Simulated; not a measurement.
PAs, PSb, PBi: one prototype (puckered monolayer), with As, Sb, Bi on the same site. Each was relaxed with r2SCAN in a PAW code, and the gaps are read on those cells (d direct, i indirect). All cells are spin-unpolarised, without nuclear motion, and some may be hypothetical.

Q: Order them by the HSE06 gap, smallest first (an overlap counts as negative).
A. PAs
B. PSb
C. PBi

A: C (0.47 eV), B (1.04 eV), A (1.60 eV).

Q: And by the lattice length a, shortest first.
A. PBi
B. PSb
C. PAs

A: A (4.554 Å), C (4.702 Å), B (4.733 Å).

Spin-orbit coupling is left out; in compounds of Pb, Bi, Tl or Hg it can lower a gap by up to about 1 eV, split its edges or invert the bands.

The meshes of the hybrids are coarse, so their gaps aren't converged to the digits shown.

Cost: 15 timed runs behind this took 9.6 s to 1.8 min of wall time each (median 32 s), on 2 threads of AMD EPYC 7R13 (Zen 3), plus one NVIDIA H100 GPU for 9 of the runs. Shared hosts; development build.
